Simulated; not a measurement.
YScO3: rattling a relaxed structure

The structure comes from a generated guess, relaxed at this level; another structure or a mixture of phases may lie lower.

These are results of DFT PBE, scalar-relativistic, plane waves, PAW, not measurements. Plane waves to 420 eV, a k mesh through Γ of 6×6×6 on the computed 10-atom cell and Gaussian smearing (0.02 eV); no spin polarisation.

The cell below (10 atoms, space group R3c (No. 161)) is relaxed within its symmetry.

```cif
data_structure
_symmetry_space_group_name_H-M 'P 1'
_symmetry_Int_Tables_number 1
_cell_length_a 5.8176
_cell_length_b 5.8176
_cell_length_c 5.8176
_cell_angle_alpha 57.386
_cell_angle_beta 57.386
_cell_angle_gamma 57.386
_cell_volume 130.85
loop_
_atom_site_label
_atom_site_type_symbol
_atom_site_fract_x
_atom_site_fract_y
_atom_site_fract_z
_atom_site_occupancy
Y1 Y 0.13649 0.13649 0.13649 1
Y2 Y 0.63649 0.63649 0.63649 1
Sc1 Sc 0.35472 0.35472 0.35472 1
Sc2 Sc 0.85472 0.85472 0.85472 1
O1 O 0.97713 0.56401 0.21764 1
O2 O 0.71764 0.06401 0.47713 1
O3 O 0.47713 0.71764 0.06401 1
O4 O 0.56401 0.21764 0.97713 1
O5 O 0.21764 0.97713 0.56401 1
O6 O 0.06401 0.47713 0.71764 1
```

For the test it was strained at random (σ = 1.5 % a component), the atoms were moved at random (σ = 0.05 Å), and all was relaxed again on a coarse 4×4×4 mesh (in the run’s order of axes) with 0.10 eV smearing, with no symmetry imposed.

Question: Does it come back?

Answer: It returns, within 1 meV/atom of the unmoved cell on that mesh and with the same symmetry when read at 0.1 Å. No instability shows in this cell; modes of other wave vectors, which need another repeat, aren't tested.

Wall times with 10 atoms in the input, where recorded: PBE single point, 9.7 s; PBE cell relaxation (2 runs), 73 s to 3.1 min each. They ran on one thread of AMD EPYC 7R43 (Zen 3). Launch command: `dft run input.yaml --threads 1 --pin off --max-ram 2560MiB --backend cpu --events-out ev --progress --plain --runs-dir out`. Each time covers all that its run computed. The hosts were shared with other jobs. The program was a development build.
